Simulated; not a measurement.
A strain series on TlF (zincblende): uniaxial along [111], other directions held

TlF (zincblende), relaxed with r2SCAN, then strained (uniaxial along [111], other directions held; changes of length per length, axes as in the cell below) with the atoms relaxed again within the symmetry that is left. The symmetry is F-43m (No. 216, cubic); conventional cell a = 6.026 Å, 27.35 Å³ an atom. Tl is surrounded by 4 F at 2.61 Å; F is surrounded by 4 Tl at 2.61 Å. The cell comes from a prototype generator: it can be a known phase or a hypothetical one. Spin polarisation is off.

```
Tl F
1.0
     0.00000    3.01289    3.01289
     3.01289    0.00000    3.01289
     3.01289    3.01289    0.00000
Tl F
1 1
Direct
  0.00000 0.00000 0.00000
  0.25000 0.25000 0.25000
```

Gaps are the least over each mesh (r2SCAN 8×8×8 when unstrained) and the special points, which keep their unstrained names; stress is the change from the unstrained cell, compression positive.

```tsv
strain (%)	gap, r2SCAN (eV)	edges, r2SCAN	stress along the strain, r2SCAN (GPa)	energy rise, r2SCAN (meV/atom)
-0.64	3.293	X	+0.16	0.1
0.0	3.312	X	0.00	0.0
+3.62	3.423	X	-0.88	2.7
```

Q: Estimate the row for a strain of +4.46 %.

A:
```tsv
strain (%)	gap, r2SCAN (eV)	edges, r2SCAN	stress along the strain, r2SCAN (GPa)	energy rise, r2SCAN (meV/atom)
+4.46	3.448	X	-1.07	4.1
```

Between zero and the nearest strains the slope of the r2SCAN gap against strain is +0.030 eV per percent for negative and +0.031 for positive strain.

Spin-orbit coupling is left out; in compounds of Pb, Bi, Tl or Hg it can lower a gap by up to about 1 eV, split its edges or invert the bands.

Run times: 8 timed runs behind this (inputs of 2 atoms) took 1.6 to 20 s of wall time each (median 7.2 s), on 2 to 4 threads of Arm Neoverse V2 (where recorded). Of these: r2SCAN relaxation, 6 s on 2 threads; r2SCAN single point (4 runs), 3.4 to 14 s each on 2 to 4 threads. The times give a sense of scale, and aren't a controlled comparison. Some hosts were shared, so the times are rough. The program was a development build.
